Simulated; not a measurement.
## Formation energy of ThCr2Si2-type LaIr₂Si₂

Computed with an electronic-structure code (plane waves, PAW, 500 eV cutoff): r²SCAN, scalar-relativistic, no spin polarisation, 10×10×10 k-mesh, Gaussian smearing of 0.05 eV. The datasets are the program's generated set soft_2.

The start was a prototype's sites filled with these elements; the Crystallography Open Database holds the compound in this structure.

It takes space group I4/mmm (No. 139, tetragonal). The conventional cell has a = 4.128 Å, b = 4.128 Å, c = 10.362 Å, α = 90.00°, β = 90.00°, γ = 90.00°. La (site symmetry 4/mmm) has 8 Si at 3.21 Å and 8 Ir at 3.31 Å as nearest neighbours. Ir (site symmetry -4m2) has 4 Si at 2.41 Å as nearest neighbours. Around Si (site symmetry 4mm) lie 4 Ir at 2.41 Å and 1 Si at 2.69 Å. (Neighbours are counted to 15 % beyond the shortest distance.)

The elements were computed in their standard states with the same datasets, cutoff and functional. Total energies depend on the potentials used, so only differences within one code and one set of settings carry meaning.

Energy of the relaxed cell (5 atoms, smearing extrapolated to zero): -31445.873 eV. Elements, in eV/atom: La -6264.678, Ir -11948.725, Si -639.067.

Q: What is the formation energy?

A: [-31445.873 − (1 × -6264.678 + 2 × -11948.725 + 2 × -639.067)] / 5 = -1.12 eV/atom, or -108 kJ per mole of atoms.

The value is for 0 K, without zero-point energy. A negative value shows stability against the elements alone, not against other compounds or structures.

With 53 valence electrons in the calculation's cell and no magnetic order, the bands, two electrons each, can't all be full or empty: band theory demands a metal. (Only strong correlation, outside this picture, could make a Mott insulator of it.)

For elements this heavy, spin–orbit coupling would shift levels and gaps; it isn't included here. Spin polarisation wasn't tried.

The r2SCAN single point behind this (5 atoms in its input) took 52 s of wall time on 4 threads of Arm Neoverse V2, with a peak memory of 1.3 GiB. Command: `dft run input.yaml --threads 4 --pin off --max-ram 8192MiB --backend cpu --events-out ev --progress --plain --runs-dir out`. The host was shared, so the time is rough. The program was a development build.
